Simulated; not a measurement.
The elements of this relaxed trial crystal are hidden behind letters.

```
lattice vectors (Å)
   4.6130    0.0000    0.0000
   0.0000    4.6130    0.0000
   0.0000    0.0000    4.6130
fractional positions
X 0.0000 0.0000 0.0000
Z 0.5000 0.0000 0.5000
Z 0.5000 0.5000 0.0000
Z 0.0000 0.5000 0.5000
Q 0.2483 0.7517 0.7517
Q 0.2483 0.2483 0.2483
Q 0.7517 0.7517 0.2483
Q 0.7517 0.2483 0.7517
```

Theory: DFT PBE, scalar-relativistic, plane waves, PAW. Cutoff 420 eV, Γ-centred 6×6×6 mesh (8-atom cell), Gaussian smearing of 0.02 eV, no spin polarisation.

| Property | Result |
| --- | --- |
| Space group | P-43m (No. 215) |
| Conventional cell | a = 4.613 Å |
| Volume per atom | 12.27 Å³ |
| Density | 4.81 g/cm³ |
| Formation energy | −1.718 eV/atom |
| Gap on the 6×6×6 mesh of the 8-atom cell | 1.29 eV |

Energies are uncorrected and count from the elements' standard states at the same level.

Question: X is an s-block element of period 3, Z is a d-block element of period 4 and Q is a p-block element of period 2. Which elements are they?

Answer: X = Mg, Z = Zn, Q = O, so the formula is MgZn3O4. Density times volume gives a mean mass of 4.81 × 12.27/1.6605 = 35.5 u per atom, and this set has 35.6 u. Among the elements that the hints allow, noble gases aside, only these give it. Mg has 4 O at 1.98 Å; Zn has 4 O at 2.00 Å; O has 1 Mg at 1.98 Å and 3 Zn at 2.00 Å.

Kohn–Sham gaps at this level usually fall short of measured ones. A later test with randomly moved atoms came back to the same energy, though modes that don't fit the test's cell weren't probed.

Wall-clock times with 8 atoms in the input, where recorded: PBE single point, 1.9 s; PBE cell relaxation, 15 s. They ran on one thread of Intel Xeon 6975P-C (Granite Rapids). Launch command: `dft run input.yaml --threads 1 --pin off --max-ram 2560MiB --backend cpu --events-out ev --progress --plain --runs-dir out`. This isn't a like-for-like benchmark. The hosts were shared with other jobs. The program was a development build.
